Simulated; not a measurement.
CeBRh₃: settings compared

Run with:

```bash
dft run input.yaml --threads 1 --pin off --max-ram 2560MiB --backend cpu --events-out ev --progress --plain --runs-dir out
```

input.yaml:

```yaml
crystal:
  lattice:
    - [3.958834, 0.0, 0.0]
    - [0.0, 3.958834, 0.0]
    - [0.0, 0.0, 5.017804]
  atoms:
    - { symbol: Rh, position: [0.5, 0.5, 0.1201] }
    - { symbol: B, position: [0.5, 0.5, 0.68] }
    - { symbol: Rh, position: [0.0, 0.5, 0.5209] }
    - { symbol: Rh, position: [0.5, 0.0, 0.5209] }
    - { symbol: Ce, position: [0.0, 0.0, 0.0] }
  symmetry: { tolerance: 0.0003 }
kpoints:
  mp_grid: { grid: [5, 5, 4], shift: [0, 0, 0] }
magnetization:
  spin_polarized: false
scf:
  occupations: { method: fermi_dirac }
hamiltonian:
  pseudopotentials: { kind: paw }
  xc: r2scan
basis:
  ecutwfc: 500
output:
  forces: true
  stress: true
  eigenvalues: true
```

Origin of the cell: a known structure type with other elements, at an estimated volume, so it need not be a known compound.

The smearing width isn't typed, so it takes its default of 0.1 eV.

Output of this run (shortened):

```
band count auto-derived: 43 (N_el = 66.0; filled up to band 33; 40 by the electrons, moments and atoms)
Pseudopotentials: kind: paw
Pseudopotential: Rh, paw, valence charge 17, recommended cutoff 500 eV (meta_gga), Rh.paw
Pseudopotential: B, paw, valence charge 3, recommended cutoff 500 eV (meta_gga), B.paw
Pseudopotential: Ce, paw, valence charge 12, recommended cutoff 500 eV (meta_gga), Ce.paw
Functional definition: r2SCAN
  exchange = r2scan_x(k0 = k0, k1 = k1, a1 = a1)
  correlation = r2scan_c
Crystal: 5 atoms, lattice volume = 78.641 Å³
Basis set: ecut = 500 eV, 1995 PW (Γ), exchange–correlation on 120×120×160 points (64 copies of the dense FFT grid, shifted against one another)
Bands: 43, of which v1, the nominal top of the filled ones, is band 33 counted from 1 (32 counted from 0)
[… 12 lines left out …]
Initial density: superposition of atomic densities (chi_scale 0.1, normalization cell, long waves kept (reshape's long-wave potential 0.00 eV rms))
Functional: x = r2scan, c = r2scan; τ floored in thin density (d = 2e-4 eV/Å³)
SCF iter   1: F=—  HF=-26001.557932 eV  Δρ=1.95e-1  dr2=3.58e1  dr2_τ=1.19e0
SCF iter   2: F=—  HF=-25996.227105 eV  Δρ=7.46e-2  dr2=3.33e0  dr2_τ=1.20e0
SCF iter   3: F=—  HF=-25995.589412 eV  Δρ=3.88e-2  dr2=7.02e-1  dr2_τ=1.31e-1
SCF iter   4: F=—  HF=-25995.419517 eV  Δρ=1.71e-2  dr2=1.88e-1  dr2_τ=4.51e-2
SCF iter   5: F=—  HF=-25995.620027 eV  Δρ=4.57e-3  dr2=1.88e-2  dr2_τ=1.24e-3
[… 6 lines left out …]
SCF iter  12: F=—  HF=-25995.411231 eV  Δρ=2.17e-4  dr2=7.97e-5  dr2_τ=3.46e-6
SCF iter  13: F=—  HF=-25995.411144 eV  Δρ=1.26e-4  dr2=2.14e-5  dr2_τ=1.84e-6
SCF iter  14: F=—  HF=-25995.411125 eV  Δρ=2.33e-5  dr2=3.74e-7  dr2_τ=1.44e-8
SCF iter  15: F=—  HF=-25995.411123 eV  Δρ=8.30e-6  dr2=7.93e-8  dr2_τ=3.86e-9
SCF iter  16: F=-25995.411123 eV  HF=-25995.411123 eV  Δρ=3.81e-6  dr2=2.05e-8  dr2_τ=6.71e-10
SCF 1 converged in 16 iterations: F = -25995.411123 eV  dr2 = 2.05e-8
SCF converged after 16 iterations
Free energy (F): -25995.411123 eV
Harris-Foulkes:  -25995.411123 eV  (|F-HF|=1.14e-8)
Internal energy: -25995.264130 eV  (E = F + TS)
E sigma→0 (E₀):  -25995.337627 eV
Entropy (-TS):   -0.146993 eV (-29.399 meV/atom)
Fermi energy:    17.536620 eV
--- Per-component energies (eV) ---
  E_band       = -451.506100
  E_kinetic    = 2146.993215
  E_local      = -6428.239631  (includes V_loc(G=0)·N_el)
  E_nonlocal   = 1028.674273
  E_hartree    = 2384.031794
  E_xc         = -903.735693
  E_vxc        = -1265.955168  (∫ρ·V_xc dr)
  E_paw        = -16387.996526  (= ΣΔE_a)
  E_vpaw       = -782.488827  (= ΣTr[D̂ρ^β])
  E_aug_tail   = 0.001895  (compensation charges beyond the density's cutoff)
  E_vtau       = 81.447490  (kinetic-family band-sum trace: ∫τ·v_τ [+ j·A + Jᵃ·Aᵃ] dr)
  E_ewald      = -7833.947515
  E_core_change = -1.045944  (= ΣΔE_core)
  E_smearing   = -0.146993  (= −TS)
  Σ components = -25995.411123   (vs F -25995.411123, Δ=0.00e0)
--- Forces (eV/Å), atoms counted from 1 ---
  atom   1  Rh     0.000000     0.000000    -0.348604
  atom   2  B     -0.000000     0.000000     0.665760
  atom   3  Rh    -0.000000     0.000000    -0.227614
  atom   4  Rh     0.000000     0.000000    -0.227614
  atom   5  Ce     0.000000     0.000000     0.138036
  max |Σ_I F_I| component: 3.67e-5 eV/Å
--- Stress (GPa, compression-positive) ---
       -4.276117       0.000000       0.000000
        0.000000      -4.276117       0.000000
        0.000000       0.000000     -11.922137
  P = ⅓ Tr σ = -6.8248 GPa (-68.248 kbar)
```

The same input was run again with these changes:

1. `crystal.symmetry` { tolerance: 0.0003 } → { detect: false }
2. `scf.n_extra_bands` default → 8; `kpoints.mp_grid.grid` [5, 5, 4] → [2, 2, 2]; `hamiltonian.pseudopotentials` { kind: paw } → { kind: paw, source: jth }
3. `hamiltonian.hubbard` default → { sites: [{ species: Ce, l: f, u_eff: 20.0 }] }; `scf.max_iter` default → 80

```csv
run,end,SCF iterations,P (GPa),max force component (eV/Å),gap on mesh (eV),moment (μB),ΔE(σ→0) (meV/atom)
base,converged,16,-6.82,0.666,none,–,0
1,converged,17,-6.82,0.666,none,–,0.00
2,converged,16,-7.12,0.448,none,–,–
3,converged,13,-4.92,0.522,none,–,–
```

Energies are compared only where functional, datasets, charge and starting cell are the same.

Not properties of the system: run 2 (too coarse or loose: `kpoints.mp_grid.grid` = [2, 2, 2]), run 3 (an enormous U).

Caveats of the base run: f shells without a U or exact exchange are poorly placed; no spin polarisation, so a magnetic state may lie lower; no spin-orbit coupling, though heavy elements are present; the k mesh is coarse if the cell is a metal.

Run 2: the cutoff lies below the datasets' advice.

Time of the base run: 26 s of wall time on 1 CPU thread(s) of a shared host, from the program's own first density.
